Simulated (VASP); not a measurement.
Runs of VASP 6.6.1 on VS2. It takes space group P-3m1 (No. 164, trigonal). The conventional cell has a = 3.464 Å, b = 3.464 Å, c = 5.588 Å, α = 90.00°, β = 90.00°, γ = 120.00°. V (site symmetry -3m) has 6 S at 2.45 Å as nearest neighbours. Around S (site symmetry 3m) lie 3 V at 2.45 Å. The cell was built by a generator and isn't the measured one.

```csv
level,potentials or basis,gap on the mesh (eV),pressure (GPa),moment (μB),relaxed volume (Å³/atom),largest force (eV/Å)
revPBE,"VASP PAW PBE potentials, release 64 (V_sv, S)",none,0.0,(a),21.92,0.01
PBE,"VASP PAW PBE potentials, release 64 (V_sv, S)",none,-0.1,0.61,19.26,-
RPBE,"VASP PAW PBE potentials, release 64 (V_sv, S)",none,0.1,0.71,21.73,-
PBEsol,"VASP PAW PBE potentials, release 64 (V_sv, S)",none,0.0,0.10,16.06,0.02
LDA,"VASP PAW LDA potentials, release 64 (V_sv, S)",none,-0.1,0.00,(b),0.02
```

Alike in all rows: task relaxation of cell and atoms; spin collinear, ferromagnetic start; cell relaxed; k mesh 7 × 7 × 4; cutoff (eV) 600; smearing fermi-dirac 0.05 eV.

**Question.** Fill in the values left out.

**Answer.** (a) 0.68; (b) 15.40.

Caveats: the PAW data sets were made with another functional, which shifts forces and pressure a little (some runs); this functional lacks dispersion, which binds the layers, so the pressure and a relaxed spacing across them are unreliable (some runs); the volume moved by over 15 % at a fixed basis, so the end points are rough (some runs).

A gap of «none» marks a metal or a gap under the smearing width.

Wall times with 3 atoms in the input: PBEsol cell relaxation, 10 min; LDA cell relaxation, 12 min; revPBE cell relaxation, 16 min; RPBE cell relaxation, 16 min; PBE cell relaxation, 17 min. They ran on one MPI rank of Intel Xeon Platinum 8488C (Sapphire Rapids). Launch command: `mpirun -np 1 vasp_std > vasp.out`. The times give a sense of scale, and aren't a controlled comparison. The hosts were shared with other jobs.
